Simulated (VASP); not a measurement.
# Bi3S8 (a cell with a defect) in VASP: further runs, part 2 of 2

VASP 6.6.1. The steps go on from the part before.

### Step 4. Single point, LDA

INCAR reads:

```
ALGO = Fast ; EDIFF = 1E-6
ENCUT = 520 ; ISIF = 2
ISMEAR = -1 ; LASPH = T
LCHARG = F ; LREAL = F
LWAVE = F ; NBANDS = 58
NELM = 100 ; PREC = Accurate
SIGMA = 0.1
```

KPOINTS reads:

```
k-points
0
Gamma
  2 2 3
```

POSCAR reads:

```
Bi3S8
1.0
    3.8872660000      6.4681590000     -0.1000510000
   -3.8058910000      6.4211770000      0.0840280000
   -0.1364690000     -0.0068580000      5.3873240000
S Bi
8 3
Direct
    0.1660897264      0.1712885267      0.2643199872
    0.1554421776      0.6801037782      0.2835313757
    0.6731927746      0.1483992577      0.2722082276
    0.6468844443      0.6473643782      0.2507576492
    0.3164551159      0.3580643527      0.7431600957
    0.3169825341      0.8166532069      0.7207962031
    0.8068836950      0.3331211684      0.7274743481
    0.8470632716      0.8022523570      0.7248915911
    0.9990985570      0.0029695933      0.9974639136
    0.9990431715      0.4995938352     -0.0034229615
    0.5054541943      0.4945290031     -0.0047598929
```

Potentials or basis: VASP PAW LDA potentials, release 64 (S, Bi_d).

Run with:

```sh
$ cat potpaw_LDA.64/S/POTCAR potpaw_LDA.64/Bi_d/POTCAR > POTCAR
$ mpirun -np 1 vasp_std > vasp.out
```

OUTCAR:

```text
EDIFF = 1E-6
   ENCUT = 520
   ISIF = 2
   ISMEAR = -1
   LASPH = T
   LREAL = F
   NELM = 100
   PREC = Accurate

 ion  position               nearest neighbor table
   1  0.166  0.171  0.264-  10 2.55   9 2.59
   2  0.155  0.680  0.284-   9 2.57  10 2.67  11 2.86
   3  0.673  0.148  0.272-  11 2.67   9 2.68
   4  0.647  0.647  0.251-  11 2.34  10 2.76
   5  0.316  0.358  0.743-  11 2.50  10 2.56
   6  0.317  0.817  0.721-  11 2.54   9 2.65
   7  0.807  0.333  0.727-  11 2.52   9 2.57  10 2.73
   8  0.847  0.802  0.725-  10 2.42   9 2.71
   9  0.999  0.003  0.997-   2 2.57   7 2.57   1 2.59   6 2.65   3 2.68   8 2.71  10 3.71  10 3.76
                            11 3.79  11 3.91
  10  0.999  0.500  0.997-   8 2.42   1 2.55   5 2.56   2 2.67   7 2.73   4 2.76   9 3.71  11 3.74
                             9 3.76  11 3.80
  11  0.505  0.495  0.995-   4 2.34   5 2.50   7 2.52   6 2.54   3 2.67   2 2.86  10 3.74   9 3.79
                            10 3.80   9 3.91

  LATTYP: Found a triclinic cell.
 ALAT       =     9.1054511277
 B/A-ratio  =     1.4155918966
 C/A-ratio  =     0.5918494859
 COS(alpha) =     0.0026751200
 COS(beta)  =     0.5729369178
 COS(gamma) =     0.7041198118

  Lattice vectors:

 A1 = (  -3.6694220000,   6.4280350000,  -5.3032960000)
 A2 = (   0.0813750000,  12.8893360000,  -0.0160230000)
 A3 = (   0.1364690000,   0.0068580000,  -5.3873240000)

Analysis of symmetry for initial positions (statically):
=====================================================================
 Subroutine PRICEL returns:
 Original cell was already a primitive cell.

 Routine SETGRP: Setting up the symmetry group for a
 triclinic supercell.

 Subroutine GETGRP returns: Found  1 space group operations
 (whereof  1 operations were pure point group operations)
 out of a pool of  2 trial point group operations.

The static configuration has the point symmetry C_1 .

Analysis of symmetry for dynamics (positions and initial velocities):
=====================================================================
 Subroutine PRICEL returns:
 Original cell was already a primitive cell.

 Routine SETGRP: Setting up the symmetry group for a
 triclinic supercell.

 Subroutine GETGRP returns: Found  1 space group operations
 (whereof  1 operations were pure point group operations)
 out of a pool of  2 trial point group operations.

The dynamic configuration has the point symmetry C_1 .

 Subroutine INISYM returns: Found  1 space group operations
 (whereof  1 operations are pure point group operations),
 and found     1 'primitive' translations

----------------------------------------------------------------------------------------

                                     Primitive cell

  volume of cell :     266.9302

  direct lattice vectors                    reciprocal lattice vectors
     3.887266000  6.468159000 -0.100051000     0.129597708  0.076769521  0.003380631
    -3.805891000  6.421177000  0.084028000    -0.130541194  0.078403682 -0.003206997
    -0.136469000 -0.006858000  5.387324000     0.004442929  0.000202840  0.185733717

  length of vectors
[... 53 lines left out ...]
 Found      8 irreducible k-points:

 Following reciprocal coordinates:
            Coordinates               Weight
  0.000000  0.000000  0.000000      1.000000
  0.500000  0.000000  0.000000      1.000000
  0.000000  0.500000  0.000000      1.000000
  0.500000  0.500000  0.000000      1.000000
 -0.000000  0.000000  0.333333      2.000000
  0.500000  0.000000  0.333333      2.000000
  0.000000  0.500000  0.333333      2.000000
  0.500000  0.500000  0.333333      2.000000
   k-points           NKPTS =      8   k-points in BZ     NKDIM =      8   number of bands    NBANDS=     58
   number of dos      NEDOS =    301   number of ions     NIONS =     11
   total plane-waves  NPLWV = 125440
   dimension x,y,z NGX =    56 NGY =   56 NGZ =   40
   dimension x,y,z NGXF=   112 NGYF=  112 NGZF=   80
   ions per type =               8   3
   NGX,Y,Z   is equivalent  to a cutoff of  12.34, 12.47, 12.34 a.u.
   NGXF,Y,Z  is equivalent  to a cutoff of  24.67, 24.94, 24.68 a.u.
 SYSTEM =  unknown system
   PREC   = accura    normal or accurate (medium, high low for compatibility)
   ISTART =      0    job   : 0-new  1-cont  2-samecut
   ICHARG =      2    charge: 1-file 2-atom 10-const
   ISPIN  =      1    spin polarized calculation?
   LNONCOLLINEAR =      F non collinear calculations
   LSORBIT =      F    spin-orbit coupling
   LASPH  =      T    aspherical Exc in radial PAW
   ENCUT  =  520.0 eV  38.22 Ry    6.18 a.u.  14.03 13.88 10.02*2*pi/ulx,y,z
   NELM   =    100;   NELMIN=  2; NELMDL= -5     # of ELM steps
   EDIFF  = 0.1E-05   stopping-criterion for ELM
   LREAL  =      F    real-space projection
[... 7 lines left out ...]
   TEBEG  =    0.0;   TEEND  =   0.0 temperature during run
   PSTRESS=    0.0 pullay stress
   NELECT =      93.0000    total number of electrons
   NUPDOWN=      -1.0000    fix difference up-down
   EMIN   =  10.00;   EMAX   =-10.00  energy-range for DOS
   EFERMI =   0.00;   METHOD = LEGACY
   ISMEAR =    -1;   SIGMA  =   0.10  broadening in eV -4-tet -1-fermi 0-gaus
   EFERMI_NEDOS =   21; number of points for ismear=-14 and -15
   IALGO  =     68    algorithm
   IMIX   =      4    mixing-type and parameters
     AMIX     =   0.40;   BMIX     =  1.00
     AMIX_MAG =   1.60;   BMIX_MAG =  1.00
  volume/ion in A,a.u.               =      24.27       163.76
  Fermi-wavevector in a.u.,A,eV,Ry     =   1.151958  2.176885 18.055026  1.327007
  Thomas-Fermi vector in A             =   2.288612
   LORBIT       =      0    0 simple, 1 ext, 2 COOP (PROOUT), +10 PAW based schemes
   GGA     = CA    functional components
   LHFCALC =     F    Hartree Fock is set to
   AEXX    =    0.0000 exact exchange contribution
   IVDW    =     0    specifies the selected vdW correction
   LEPSILON=     F    determine dielectric tensor
   LRPA    =     F    only Hartree local field effects (RPA)
 non-spin polarized calculation
 RMM-DIIS sequential band-by-band and
  energy-cutoff  :      520.00
  volume of cell :      266.93
 maximum number of plane-waves:      7204
   NGX = 29   NGY = 27   NGZ = 21

 number of electron      92.9999999 magnetization

 Free energy of the ion-electron system (eV)
  ---------------------------------------------------
  ext. energy  EPLUGINS =         0.00000000
  ---------------------------------------------------
  free energy    TOTEN  =       -46.44243373 eV

  energy without entropy =      -46.09703481  energy(sigma->0) =      -46.26973427

 E-fermi :   4.3038     XC(G=0):  -9.7929

 val. band max:        4.2908508493   @ k =   0.0000   0.5000   0.3333
 cond. band min:       4.3081382970   @ k =   0.5000   0.5000   0.3333
 fundamental gap:      0.0172874477
 Fermi energy:         4.3037548985

 k-point     1 :       0.0000    0.0000    0.0000
  band No.  band energies     occupation
      1     -18.8489      2.00000
      2     -18.7389      2.00000
      3     -18.7003      2.00000
      4     -18.6673      2.00000
      5     -18.6484      2.00000
      6     -18.6350      2.00000
[... 477 lines left out ...]
     57       9.4154      0.00000
     58      10.4779      0.00000

------------------------ aborting loop because EDIFF is reached ----------------------------------------

  FORCE on cell =-STRESS in cart. coord.  units (eV):
  Direction    XX          YY          ZZ          XY          YZ          ZX
  --------------------------------------------------------------------------------------
  -------------------------------------------------------------------------------------
  Total        5.3549229      6.6247422      4.7510581     -1.4006233      0.4480971      1.4515822
  in kB       32.1415008     39.7632537     28.5169634     -8.4068687      2.6895838      8.7127365
  external PRESSURE =      33.4739060 kB  Pullay stress =       0.0000000 kB

 VOLUME and BASIS-vectors are now :
 -----------------------------------------------------------------------------
  energy-cutoff  :      520.00
  volume of cell :      266.93
      direct lattice vectors                 reciprocal lattice vectors
     3.887266000  6.468159000 -0.100051000     0.129597708  0.076769521  0.003380631
    -3.805891000  6.421177000  0.084028000    -0.130541194  0.078403682 -0.003206997
    -0.136469000 -0.006858000  5.387324000     0.004442929  0.000202840  0.185733717

 POSITION                                       TOTAL-FORCE (eV/Angst)
 -----------------------------------------------------------------------------------
     -0.04234      2.17236      1.42175         0.436750      0.144291      0.627576
     -2.02285      5.37055      1.56907         0.689689     -0.251140      0.905702
      2.01494      5.30535      1.41159         0.217457     -0.227726      0.127404
      0.01659      8.33927      1.34059        -0.321507      1.875870      1.539468
     -0.23403      4.34098      4.00207         0.624783     -0.641892     -1.011674
     -1.97426      7.28922      3.92007        -0.516294      0.686937     -0.823459
      1.76947      7.35309      3.86640         0.123679      0.609794     -1.724041
      0.14055     10.62537      3.88789        -1.393575      0.245599     -1.097844
      3.73634      6.47456      5.27395         0.112380     -0.472507      0.276502
      1.84615      9.66312      5.31091         0.167753     -0.267126      0.937866
     -0.05311      6.43799      5.35266        -0.141116     -1.702099      0.242501
 -----------------------------------------------------------------------------------
    total drift:                                0.000930      0.000731      0.000573

  FREE ENERGIE OF THE ION-ELECTRON SYSTEM (eV)
  ---------------------------------------------------
  free  energy   TOTEN  =       -46.4424337260 eV

  energy  without entropy=      -46.0970348106  energy(sigma->0) =      -46.26973427
```

Wall time 98 s (1 thread of AMD EPYC 9R45 (Zen 5), shared host); peak memory 0.27 GiB.

What came out:

```
Free energy            : -46.4424 eV
Pressure               : 3.3 GPa
Largest force          : 2.448 eV/Å
Band gap on the k mesh : none (metal or under the smearing width)
```

Forces in eV/Å, atoms in the order of the input:
```
S    0.437  0.144  0.628
S    0.690 -0.251  0.906
S    0.217 -0.228  0.127
S   -0.322  1.876  1.539
S    0.625 -0.642 -1.012
S   -0.516  0.687 -0.823
S    0.124  0.610 -1.724
S   -1.394  0.246 -1.098
Bi   0.112 -0.473  0.277
Bi   0.168 -0.267  0.938
Bi  -0.141 -1.702  0.243
```

Caveat: the k mesh is coarse (spacing up to 0.48 Å⁻¹), so the values aren't converged; spin-orbit coupling is left out, which moves the levels of the heavy elements.

### Step 5. Molecular dynamics, LDA

INCAR reads:

```
SYSTEM = Bi3S8
  PREC = Accurate
  ENCUT = 520
  EDIFF = 1E-5
  ISMEAR = -1
  SIGMA = 0.1
  LREAL = .False.
  LASPH = .True.
  NELM = 100
  ALGO = Fast
  ISIF = 2
  LWAVE = .False.
  LCHARG = .False.
  IBRION = 0
  NSW = 20
  POTIM = 1.0
  TEBEG = 1200.0
  TEEND = 1200.0
  ISYM = 0
  NELMIN = 4
  RANDOM_SEED = 728522 0 0
  MDALGO = 1
  ANDERSEN_PROB = 0.0
```

KPOINTS reads:

```
Automatic mesh
0
Gamma
  2 2 3
  0 0 0
```

POSCAR reads:

```
Bi3S8
1.0
    3.8872660000      6.4681590000     -0.1000510000
   -3.8058910000      6.4211770000      0.0840280000
   -0.1364690000     -0.0068580000      5.3873240000
S Bi
8 3
Direct
    0.1776560000      0.1642230000      0.2816500000
    0.1593300000      0.6696240000      0.2815610000
    0.6698180000      0.1667490000      0.2680170000
    0.6636200000      0.6702420000      0.2456560000
    0.3334130000      0.3448450000      0.7346160000
    0.3396520000      0.8174130000      0.7161590000
    0.8259170000      0.3393820000      0.7249090000
    0.8464320000      0.8027760000      0.7053240000
    0.9906030000      0.0030110000      0.9880310000
    0.9963130000      0.4947000000      0.0025510000
    0.5033570000      0.4966190000      0.0031860000
```

Potentials or basis: VASP PAW LDA potentials, release 64 (S, Bi_d).

Run with:

```sh
$ cat potpaw_LDA.64/S/POTCAR potpaw_LDA.64/Bi_d/POTCAR > POTCAR
$ mpirun -np 1 vasp_std > vasp.out
```

OUTCAR:

```text
SYSTEM = Bi3S8
   PREC = Accurate
   ENCUT = 520
   EDIFF = 1E-5
   ISMEAR = -1
   LREAL = .False.
   LASPH = .True.
   NELM = 100
   ISIF = 2
   IBRION = 0
   NSW = 20
   POTIM = 1.0
   TEBEG = 1200.0
   ISYM = 0
   NELMIN = 4

 ion  position               nearest neighbor table
   1  0.178  0.164  0.282-  10 2.59   9 2.74
   2  0.159  0.670  0.282-  10 2.64   9 2.65  11 2.79
   3  0.670  0.167  0.268-  11 2.55   9 2.67
   4  0.664  0.670  0.246-  11 2.52  10 2.62
   5  0.333  0.345  0.735-  11 2.53  10 2.72
   6  0.340  0.817  0.716-  11 2.56   9 2.80
   7  0.826  0.339  0.725-  10 2.57   9 2.58  11 2.67
   8  0.846  0.803  0.705-  10 2.53   9 2.70
   9  0.991  0.003  0.988-   7 2.58   2 2.65   3 2.67   8 2.70   1 2.74   6 2.80  10 3.69  10 3.77
                            11 3.78  11 3.92
  10  0.996  0.495  0.003-   8 2.53   7 2.57   1 2.59   4 2.62   2 2.64   5 2.72   9 3.69  11 3.71
                             9 3.77  11 3.83
  11  0.503  0.497  0.003-   4 2.52   5 2.53   3 2.55   6 2.56   7 2.67   2 2.79  10 3.71   9 3.78
                            10 3.83   9 3.92

IMPORTANT INFORMATION: All symmetrisations will be switched off!
NOSYMM: (Re-)initialisation of all symmetry stuff for point group C_1.

----------------------------------------------------------------------------------------

                                     Primitive cell
[... 151 lines left out ...]
  in kB       12.3013322     20.7106858     -1.7833981    -12.9533256      0.3690074     10.5756309
  external PRESSURE =      10.4095399 kB  Pullay stress =       0.0000000 kB
[... 142 lines left out ...]
  ENERGY OF THE ELECTRON-ION-THERMOSTAT SYSTEM (eV)
  ---------------------------------------------------
% ion-electron   TOTEN  =       -46.993991  see above
  kinetic energy EKIN   =         1.519559
  kin. lattice  EKIN_LAT=         0.000000  (temperature 1175.58 K)
  nose potential ES     =         0.000000
  nose kinetic   EPS    =         0.000000
  ---------------------------------------------------
  total energy   ETOTAL =       -45.474433 eV

[... ionic steps 4 to 17 ...]

--------------------------------------- Ionic step       18  -------------------------------------------

 number of electron      93.0000008 magnetization

------------------------ aborting loop because EDIFF is reached ----------------------------------------
[... 105 lines left out ...]
--------------------------------------- Ionic step       20  -------------------------------------------

 number of electron      93.0000005 magnetization

 Free energy of the ion-electron system (eV)
  ---------------------------------------------------
  ext. energy  EPLUGINS =         0.00000000
  ---------------------------------------------------
  free energy    TOTEN  =       -46.81560519 eV

  energy without entropy =      -46.40916444  energy(sigma->0) =      -46.61238482

 E-fermi :   4.3419     XC(G=0):  -9.8456

 val. band max:        4.3394250991   @ k =   0.5000   0.5000   0.3333
 cond. band min:       4.3504610574   @ k =   0.5000   0.0000   0.3333
 fundamental gap:      0.0110359583
 Fermi energy:         4.3419144419

 k-point     1 :       0.0000    0.0000    0.0000
  band No.  band energies     occupation
      1     -18.6731      2.00000
      2     -18.5719      2.00000
      3     -18.5259      2.00000
      4     -18.5103      2.00000
      5     -18.4854      2.00000
      6     -18.4564      2.00000
[... 497 lines left out ...]
  ENERGY OF THE ELECTRON-ION-THERMOSTAT SYSTEM (eV)
  ---------------------------------------------------
% ion-electron   TOTEN  =       -46.815605  see above
  kinetic energy EKIN   =         1.341597
  kin. lattice  EKIN_LAT=         0.000000  (temperature 1037.90 K)
  nose potential ES     =         0.000000
  nose kinetic   EPS    =         0.000000
  ---------------------------------------------------
  total energy   ETOTAL =       -45.474008 eV
```

CONTCAR:

```text
Bi3S8
   1.00000000000000
     3.8872659999999999    6.4681590000000000   -0.1000510000000000
    -3.8058909999999999    6.4211770000000001    0.0840280000000000
    -0.1364690000000000   -0.0068580000000000    5.3873239999999996
  S               Bi
     8     3
Direct
     0.1818571854220974    0.1565673895359013    0.2750013798897742
[... 21 lines left out ...]
  0.86733794E-03  0.39664187E-03 -0.11127385E-02

           1
   1.00000000000000
  0.10000000E+01  0.00000000E+00  0.00000000E+00  0.00000000E+00
  0.18208528E+00  0.15603813E+00  0.27466391E+00
  0.14666581E+00  0.68092093E+00  0.30954615E+00
  0.65335523E+00  0.16562566E+00  0.26292981E+00
  0.66658268E+00  0.69123671E+00  0.26758615E+00
  0.33999490E+00  0.35694827E+00  0.69758045E+00
  0.33139330E+00  0.81204326E+00  0.77484481E+00
[... 25 lines left out ...]
  0.00000000E+00  0.00000000E+00  0.00000000E+00
  0.00000000E+00  0.00000000E+00  0.00000000E+00
```

Wall time 10 min (1 thread of AMD EPYC 9R45 (Zen 5), shared host); peak memory 0.39 GiB.

Step by step:
```tsv
step	potential energy change (eV)	largest force (eV/Å)	pressure (GPa)	volume (Å³)	temperature (K)
1	0.0000	1.5089	1.04	266.93	1195
2	0.0123	1.5687	1.07	266.93	1186
3	0.0255	1.6321	1.10	266.93	1176
4	0.0397	1.6889	1.13	266.93	1165
5	0.0547	1.7471	1.15	266.93	1153
6	0.0704	1.8025	1.17	266.93	1141
7	0.0865	1.8556	1.20	266.93	1128
8	0.1030	1.9063	1.21	266.93	1116
9	0.1194	1.9539	1.23	266.93	1103
10	0.1356	1.9983	1.23	266.93	1091
11	0.1511	2.0390	1.23	266.93	1079
12	0.1657	2.0759	1.23	266.93	1067
13	0.1789	2.1080	1.22	266.93	1057
14	0.1904	2.1912	1.20	266.93	1048
15	0.1998	2.2821	1.17	266.93	1041
16	0.2068	2.3658	1.15	266.93	1036
17	0.2110	2.4422	1.10	266.93	1032
18	0.2121	2.5100	1.05	266.93	1032
19	0.2098	2.5687	0.99	266.93	1033
20	0.2039	2.6173	0.92	266.93	1038
```

Caveat: the k mesh is coarse (spacing up to 0.48 Å⁻¹), so the values aren't converged; spin-orbit coupling is left out, which moves the levels of the heavy elements.
